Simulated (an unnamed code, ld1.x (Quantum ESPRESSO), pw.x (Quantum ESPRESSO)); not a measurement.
## magnesium (Mg): does the TM potential hold in the solid?

- Element: magnesium (Mg)
- Generator: ld1.x (Quantum ESPRESSO) 7.5
- Type: norm-conserving Troullier–Martins (Kleinman–Bylander form)
- Functional: PBE
- Relativity: scalar-relativistic
- Frozen core: [Ne]
- Valence charge: 2
- Reference configuration: 3s1.5 3p0.5
- Partial waves: 3p (bound): rc 2.60 bohr; 3d channel at 0.35 Ry: rc 2.55 bohr; 3s (bound): rc 2.50 bohr
- Local potential: the s channel
- Core correction: Bessel-smoothed model core inside 1.70 bohr

Crystal test: fcc Mg in pw.x 7.5, no spin, 13³ k-points, Fermi–Dirac smearing 0.01 Ry, cutoffs 50/200 Ry. The reference is all-electron LAPW (unnamed code) with the same functional, mesh and smearing; V0 and B0 come from Birch–Murnaghan fits to the pressures at five volumes. Errors are pseudo minus all-electron; Δ is the rms difference of the E(V) curves that follow from these fits, minima aligned, over ±6 % about the mean V0. Mesh and smearing are coarse, so the numbers serve the comparison and aren't converged zero-temperature values; the lattice is a test structure that the element need not adopt.

All-electron: a0 = 4.524 Å (V0 = 23.15 Å³/atom), B0 = 35.0 GPa.

**Question.** How far does the potential miss the all-electron equation of state?

**Answer.** mean pressure error (GPa): -1.03; a0 (Å): 4.479; a0 error (%): -1.00; B0 error (%): +3.5; Δ (meV/atom): 5.3. This is a poor potential for the solid.

| V (Å³/atom) | P all-electron (GPa) | P pseudo (GPa) |
| --- | --- | --- |
| 22.038 | 1.91 | 0.73 |
| 22.618 | 0.86 | -0.24 |
| 23.198 | -0.07 | -1.09 |
| 23.778 | -0.88 | -1.83 |
| 24.358 | -1.60 | -2.49 |

**Question.** At the middle volume, how do free energy and pressure move when the wave cutoff is lowered (ecutrho kept at four times it)?

**Answer.**

```
cutoff (Ry)  shift of F (meV/atom)  shift of P (GPa)
         22                   +1.5             -0.01
         30                   +0.3             +0.00
         40                   +0.0             +0.00
```

The run at the middle volume (84 k-points, 6 iterations) took about 7.9 s on one core of a shared host (Neoverse-V1, 32 threads, 247 GiB, load 20).
